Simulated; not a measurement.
All numbers below come from DFT PBE, scalar-relativistic, plane waves, PAW. All cells share a 420 eV cutoff and Γ-centred k meshes spaced at most about 0.3 Å⁻¹ (2π included). No spin polarisation.

Each guess is relaxed in cell and atoms at zero pressure, on a coarse mesh first where it starts far from rest and then on a converged one. The steps can't lower the symmetry of the start, but it can rise. Energies are static (0 K, no zero-point motion).

Two unrelaxed guesses for ScAl2N3:

A.

```cif
data_structure
_symmetry_space_group_name_H-M 'I4/mmm'
_symmetry_Int_Tables_number 139
_cell_length_a 3.3611
_cell_length_b 3.3611
_cell_length_c 14.2599
_cell_angle_alpha 90.000
_cell_angle_beta 90.000
_cell_angle_gamma 90.000
_cell_volume 161.09
loop_
_atom_site_label
_atom_site_type_symbol
_atom_site_symmetry_multiplicity
_atom_site_Wyckoff_symbol
_atom_site_fract_x
_atom_site_fract_y
_atom_site_fract_z
_atom_site_occupancy
Sc1 Sc 2 a 0.00000 0.00000 0.00000 1
Al1 Al 4 e 0.50000 0.50000 0.16667 1
N1 N 4 e 0.50000 0.50000 0.33333 1
N2 N 2 b 0.50000 0.50000 0.00000 1
```

B.

```cif
data_structure
_symmetry_space_group_name_H-M 'P-3m1'
_symmetry_Int_Tables_number 164
_cell_length_a 3.3611
_cell_length_b 3.3611
_cell_length_c 8.2330
_cell_angle_alpha 90.000
_cell_angle_beta 90.000
_cell_angle_gamma 120.000
_cell_volume 80.55
loop_
_atom_site_label
_atom_site_type_symbol
_atom_site_symmetry_multiplicity
_atom_site_Wyckoff_symbol
_atom_site_fract_x
_atom_site_fract_y
_atom_site_fract_z
_atom_site_occupancy
Sc1 Sc 1 a 0.00000 0.00000 0.00000 1
Al1 Al 2 d 0.66667 0.33333 0.33333 1
N1 N 2 d 0.33333 0.66667 0.16667 1
N2 N 1 b 0.00000 0.00000 0.50000 1
```

Problem. Which guess leads to the lower structure, and by how much?

Solution. B ends lower, by 41 meV/atom. A: I4/mmm at 13.4 Å³/atom → I4/mmm at 9.6 Å³/atom; B: P-3m1 at 13.4 Å³/atom → P-3m1 at 9.5 Å³/atom. Counting N atoms around Al and Sc (those within 1.25 times the shortest such distance or 1.15 times the sum of covalent radii), the end of A and the end of B both have Sc 6, Al 6. End of A. Conventional cell: a = 3.031 Å, c = 12.561 Å. Sc has 6 N at 2.14–2.18 Å, 8 Al at 3.03 Å and 4 Sc at 3.03 Å; Al is surrounded by 1 N at 1.96 Å, 5 N at 2.14 Å, 8 Al at 2.94–3.03 Å and 4 Sc at 3.03 Å; N on a site of symmetry 4mm is surrounded by 1 Al at 1.96 Å, 4 Al at 2.14 Å and 1 Sc at 2.18 Å; 1 more site not described. End of B. Conventional cell: a = 2.996 Å, c = 7.307 Å. Sc has 6 N at 2.19 Å, 6 Sc at 3.00 Å and 6 Al at 3.02 Å; around Al lie 6 N at 2.07–2.09 Å, 9 Al at 2.91–3.00 Å and 3 Sc at 3.02 Å; N on a site of symmetry 3m has 3 Al at 2.07 Å and 3 Sc at 2.19 Å; 1 more site not described.

Cells without such a test can be saddle points. Shaken at random and relaxed again, the end of B came back. Neither end is the lowest form computed: that has Sc and Al ordered on wurtzite sites, space group Cmc2_1 (No. 36) and lies 88 meV/atom below the better end. Some candidate types were left out of the draw beforehand, so a known form may be missing.
